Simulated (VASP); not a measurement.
The system is Hf2ZrGe2.

```xyz
10
Lattice="3.7952 0.0000 0.0000 -1.8976 3.2867 0.0000 0.0000 0.0000 16.3936" Properties=species:S:1:pos:R:3 pbc="T T T"
Zr    0.0000    0.0000    8.1968
Zr    0.0000    0.0000    0.0000
Hf    0.0000    2.1912   10.9847
Hf    1.8976    1.0956    5.4089
Hf    1.8976    1.0956    2.7879
Hf    0.0000    2.1912   13.6057
Ge    1.8976    1.0956    9.8806
Ge    0.0000    2.1912    6.5130
Ge    0.0000    2.1912    1.6838
Ge    1.8976    1.0956   14.7098
```

The cell was built by a generator and needn't be a form met in nature.

```yaml
Program: VASP 6.6.1
Task: relaxation of cell and atoms
Functional: PBE
Potentials_or_basis: VASP PAW PBE potentials, release 64 (Zr_sv, Hf_pv, Ge_d)
Cutoff: 520 eV
k_mesh: 5 × 5 × 1
Occupations: gaussian, width 0.15 eV
Spin: no spin polarisation
```

At the start: pressure 14.5 GPa; volume 20.45 Å³/atom.

Question: Where does the relaxation end?

Answer: Over 9 steps the energy falls by 284.3 meV/atom and the volume is 22.71 Å³/atom (+11.1 %); space group P6_3/mmc (No. 194, to 0.05 Å).

Step by step:
| step | energy change (eV) | largest force (eV/Å) | pressure (GPa) | volume (Å³) |
| --- | --- | --- | --- | --- |
| 1 | 0.0000 | 2.8201 | 14.51 | 204.49 |
| 2 | -0.9367 | 1.6451 | -9.98 | 264.16 |
| 3 | -1.8596 | 1.1687 | -2.59 | 237.05 |
| 4 | -2.5745 | 0.8173 | -2.61 | 235.63 |
| 5 | -2.7375 | 0.5131 | -2.27 | 234.33 |
| 6 | -2.7947 | 0.3417 | 2.58 | 222.76 |
| 7 | -2.8191 | 0.3548 | 0.91 | 226.76 |
| 8 | -2.8399 | 0.1045 | 0.05 | 227.26 |
| 9 | -2.8427 | 0.0355 | 0.17 | 227.13 |

Final structure:
```
Zr Hf Ge
1.0
     3.78399    0.00000    0.00000
    -1.89200    3.27703    0.00000
     0.00000    0.00000   18.31691
Zr Hf Ge
2 4 4
Cartesian
  0.0000 0.0000 9.1585
  0.0000 0.0000 0.0000
  0.0000 2.1847 12.2349
  1.8920 1.0923 6.0820
  1.8920 1.0923 3.0764
  0.0000 2.1847 15.2405
  1.8920 1.0923 10.7778
  0.0000 2.1847 7.5391
  0.0000 2.1847 1.6193
  1.8920 1.0923 16.6976
```

Caveat: the k mesh is coarse (spacing up to 0.38 Å⁻¹), so the values aren't converged.

The PBE cell relaxation behind this (10 atoms in its input) needed 9 min of wall time on one MPI rank of Intel Xeon Platinum 8488C (Sapphire Rapids). The command was `mpirun -np 1 vasp_std > vasp.out`. The host was shared, so the time is rough.
